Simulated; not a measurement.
An input:

```yaml
crystal:
  lattice:
    - [-1.5384433211, 1.261024251, 1.1254344505]
    - [1.261024251, -1.5384433211, 1.1254344505]
    - [2.7773178906, 2.7773178906, -1.6335279855]
  atoms:
    - { symbol: Be, position: [0.9583871448, 0.0416128552, 1.0] }
    - { symbol: Be, position: [0.7916128552, 0.2083871448, 0.5] }
hamiltonian:
  xc: rpbe
  pseudopotentials:
    kind: paw
    paw:
      Be: "pseudopotentials/Be.paw"
basis:
  ecutwfc: 420
  fft_grid_basis: typed
kpoints:
  mp_grid: { grid: [29, 29, 14], shift: [0, 0, 0] }
magnetization:
  spin_polarized: false
scf:
  occupations: { method: fermi_dirac, width: 0.1 }
output:
  stress: true
```

Output

```
Engine: dft, aarch64-unknown-linux-gnu
Pseudopotentials: kind: paw
Pseudopotential: Be, paw, valence charge 2, recommended cutoff 420 eV (normal) 
Functional definition: RPBE
  parameter kappa = 0.804
  parameter beta = 0.06672455060314922
  exchange = rpbe_x(kappa = kappa, mu = beta*pi^2/3)
  correlation = pbe_c(beta = beta)
Crystal: 2 atoms, lattice volume = 16.232 Å³
Basis set: ecut = 420 eV, 311 PW (Γ)
Bands: 6, of which v1, the nominal top of the filled ones, is band 2 counted from 1 (1 counted from 0)
Symmetry: 4 space group operations
Space group: C2/c (ITA 15), of the structure as read, at distance tolerance 2.5e-5 Å
k-points: 3060 of 11774
Non-local potential: Be, projectors of the file, l = 0: 2, l = 1: 2, l = 2: 1
PAW form: soft (Blöchl's): semilocal exchange-correlation on the pseudo side does not see the compensation charge
PAW frozen core: Be, regenerated for the run's functional, and the local potential with it (the file was generated under x = pbe(κ = 0.804, μ = 0.2195149727645171), c = pbe(β = 0.06672455060314922))
PAW one-centre angular grid: Be, 110 points (default); XC on 64 Gauss nodes
Initial density: superposition of atomic densities (neutral atoms: chi_scale 0, normalization atom), corrected by the library's trained network
Initial wavefunctions: pseudopotential atomic-orbital guess
Functional: x = rpbe, c = pbe(β = 0.06672455060314922)
SCF iter   1: F=—  HF=-187.364296 eV  |F-HF|=—  |Δ(HF+E_count)|=         —  Δρ=2.10e-3  dr2=5.34e-4  ethr=1.77e-3  ⟨swp⟩=5.4  Hψ=157127  notcnv=0
SCF iter   2: F=—  HF=-187.364383 eV  |F-HF|=—  |Δ(HF+E_count)|=   8.75e-5  Δρ=1.30e-3  dr2=2.11e-4  ethr=1.34e-5  ⟨swp⟩=1.2  Hψ=43621  notcnv=0
SCF iter   3: F=—  HF=-187.364347 eV  |F-HF|=—  |Δ(HF+E_count)|=   3.66e-5  Δρ=3.26e-5  dr2=5.85e-8  ethr=5.27e-6  ⟨swp⟩=1.0  Hψ=18360  notcnv=0
SCF iter   4: F=—  HF=-187.364347 eV  |F-HF|=—  |Δ(HF+E_count)|=   9.09e-8  Δρ=5.63e-6  dr2=4.24e-9  ethr=1.46e-9  ⟨swp⟩=2.0  Hψ=24577  notcnv=0
iter 5 did not close the SCF: its close was put off for the readings that it lacked (scf_convergence_deferred on its scf_iter line)
SCF iter   5: F=-187.364347 eV  HF=-187.364347 eV  |F-HF|=9.89e-12  |Δ(HF+E_count)|=  2.86e-11  Δρ=4.70e-7  dr2=1.70e-11  ethr=1.06e-10  ⟨swp⟩=1.0  Hψ=18360  notcnv=0
SCF iter   6: F=-187.364347 eV  HF=-187.364347 eV  |F-HF|=5.68e-14  |Δ(HF+E_count)|=  1.34e-11  Δρ=2.62e-8  dr2=5.63e-14  ethr=1.00e-12  ⟨swp⟩=1.0  Hψ=46623  notcnv=0
SCF 1 converged in 6 iterations: F = -187.364347 eV  dr2 = 5.63e-14
SCF converged after 6 iterations
Free energy (F): -187.364347 eV
Harris-Foulkes:  -187.364347 eV  (|F-HF|=5.68e-14)
Internal energy: -187.360207 eV  (E = F + TS)
E sigma→0 (E₀):  -187.362277 eV
Entropy (-TS):   -0.004140 eV (-2.070 meV/atom)
Fermi energy:    8.077820 eV
--- Per-component energies (eV) ---
  E_band       = 11.958299
  E_kinetic    = 41.235081
  E_local      = 5.911344  (includes V_loc(G=0)·N_el)
  E_nonlocal   = 8.446091
  E_hartree    = 0.083701
  E_xc         = -39.402063
  E_vxc        = -41.266286  (∫ρ·V_xc dr)
  E_paw        = -120.860617  (= ΣΔE_a)
  E_vpaw       = -2.535332  (= ΣTr[D̂ρ^β])
  E_aug_tail   = -0.000001  (compensation charges beyond the density's cutoff)
  E_ewald      = -82.760811
  E_core_change = -0.012932  (= ΣΔE_core)
  E_smearing   = -0.004140  (= −TS)
  E_closure    = 0.000000  (closes the sum)
  Σ components = -187.364347   (vs F -187.364347, Δ=0.00e0)
--- Stress (GPa, compression-positive) ---
        0.124440       0.533634       0.041665
        0.533634       0.124440       0.041665
        0.041665       0.041665      -0.277688
  P = ⅓ Tr σ = -0.0096 GPa (-0.096 kbar)
```

Timing: the RPBE equation of state behind this (2 atoms in its input) took 17 s of wall time on 2 threads (processor not recorded). The program was a development build.
